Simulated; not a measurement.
# YSe (rocksalt): a single-point run

Aim: a sound single-point run of YSe (rocksalt). The structure is shown as the input types it.

Method: DFT PBE, scalar-relativistic, plane waves, PAW.

## Step 1: Starting point

Symmetry: Fm-3m, No. 225, cubic system. Conventional cell: a = 10.866 Å, b = 10.866 Å, c = 10.866 Å, α = 90.00°, β = 90.00°, γ = 90.00°.

As a file:

```
Y Se
1.0
     0.00000    5.43296    5.43296
     5.43296    0.00000    5.43296
     5.43296    5.43296    0.00000
Y Se
1 1
Cartesian
  5.4330 5.4330 5.4330
  0.0000 0.0000 0.0000
```

## Step 2: The calculation

Contents of input.yaml:

```yaml
crystal:
  lattice:
    - [0.0, 5.43296468, 5.43296468]
    - [5.43296468, 0.0, 5.43296468]
    - [5.43296468, 5.43296468, 0.0]
  atoms:
    - { symbol: "Y", position: [0.5, 0.5, 0.5] }
    - { symbol: Se, position: [0.0, 0.0, 0.0] }
basis:
  ecutwfc: 420
  ecutrho_ratio: 4
kpoints:
  mp_grid: { grid: [8, 8, 8] }
hamiltonian:
  xc: pbe
scf:
  occupations: { method: gaussian, width: 0.05 }
  max_iter: 80
output:
  forces: true
  stress: true
```

Run with:

```sh
$ dft run input.yaml --threads 4 --pin off --max-ram 8192MiB --backend cpu --events-out ev --progress --plain --runs-dir out
```

What happens when this is run?

This run ends as converged. That alone doesn't make the input a sound one.

The structure is inflated by the factor 1.89 between bohr and ångström. The shortest distance in the input is 5.43 Å, between atoms 1 (Y) and 2 (Se).

The cure: divide the lengths by 1.8897.

Run times: of two timed runs behind this (inputs of 2 atoms), the shorter took 0.49 s of wall time and the longer 3.9 s, on 4 threads of Arm Neoverse V2. Among them: PBE single point, 0.49 s. The hosts were shared, so the times are rough. The program was a development build.
